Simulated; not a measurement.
**Structure optimisation: aluminium, diamond**

Theory: DFT, LDA (PW92), plane waves (420 eV) with PAW, scalar-relativistic. The PAW files were generated under PBE, with cores re-solved for the functional.

k-point mesh 10×10×10, Fermi-Dirac smearing 0.1 eV, no spin polarisation. Cell and atoms relax.

Starting structure:

```yaml
crystal:
  lattice:
    - [0.0, 2.8194727963, 2.8194727963]
    - [2.8194727963, 0.0, 2.8194727963]
    - [2.8194727963, 2.8194727963, 0.0]
  atoms:
    - { symbol: Al, position: [0.125, 0.125, 0.125] }
    - { symbol: Al, position: [0.875, 0.875, 0.875] }
hamiltonian:
  xc: lda
  pseudopotentials:
    kind: paw
    paw:
      Al: "pseudopotentials/Al.paw"
basis:
  ecutwfc: 420
  fft_grid_basis: typed
kpoints:
  mp_grid: { grid: [10, 10, 10], shift: [0, 0, 0] }
magnetization:
  spin_polarized: false
scf:
  occupations: { method: fermi_dirac, width: 0.1 }
relax:
  max_steps: 60
  f_tol: 0.01
  cell: {}
```

**Question.** What cell does the relaxation end in?

**Answer.** Fd-3m with a = 5.949 Å; 26.32 Å³ per atom against 22.41 at the start (17.4 %).

**Question.** How much energy does the relaxation gain?

**Answer.** 98.3 meV per atom.

Time and hardware: the run behind this (2 atoms in its input) took 2.7 s (wall time) on 2 threads (processor not recorded). The program was a development build.
